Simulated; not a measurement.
The elements of this relaxed trial crystal are hidden behind letters.

```
lattice vectors (Å)
  -1.7624    3.4765    3.0007
   1.7624   -3.4765    3.0007
   1.7624    3.4765   -3.0007
fractional positions
X 0.4497 0.9497 0.5000
Z 0.9658 0.9658 0.0000
Q 0.0358 0.2924 0.7434
Q 0.5490 0.2924 0.2566
```

These are results of DFT PBE, scalar-relativistic, plane waves, PAW, not measurements. Plane waves to 420 eV, a 16×16×16 mesh through Γ for the 4-atom cell and 0.10 eV Gaussian smearing; collinear spin.

```
Space group                                 : Imm2 (No. 44)
Conventional cell                           : a = 3.525 Å, b = 6.953 Å, c = 6.001 Å
Volume per atom                             : 18.38 Å³
Density                                     : 6.78 g/cm³
Formation energy                            : −0.86 eV/atom
Gap on the 16×16×16 mesh of the 4-atom cell : 0 eV (a metal)
Net moment per atom                         : 0.25 μB
```

Energies are uncorrected and count from the elements' standard states at the same level.

Problem. X is a d-block element of period 5, Z is a d-block element of period 4 and Q is a p-block element of period 4. Which elements are they?

Solution. X = Zr, Z = V, Q = Se, so the formula is ZrVSe2. Density times volume gives a mean mass of 6.78 × 18.38/1.6605 = 75.0 u per atom, and this set has 75.0 u. Around Zr lie 6 Se at 2.66–2.68 Å, 6 V at 3.40–3.56 Å and 2 Zr at 3.52 Å; V has 6 Se at 2.65–2.66 Å, 6 Zr at 3.40–3.56 Å and 2 V at 3.52 Å; Se is surrounded by 3 V at 2.65–2.66 Å and 3 Zr at 2.66–2.68 Å. Other sets within the hints have nearly the same mass, so mass alone doesn't settle it; this one was computed.

No Hubbard U is applied to the 3d shell of V. Another magnetic order may lie lower. This cell was reached by moving the atoms of another relaxed cell at random and relaxing again, last within the group found; it had no such test of its own.

Wall-clock times with 4 atoms in the input, where recorded: PBE single point, 15 s; PBE cell relaxation (3 runs), 28 s to 11 min each. They ran on one thread of AMD EPYC 9R45 (Zen 5). Launch command: `dft run input.yaml --threads 1 --pin off --max-ram 2560MiB --backend cpu --events-out ev --progress --plain --runs-dir out`. Each time covers all that its run computed. The hosts were shared, and the program was a development build.
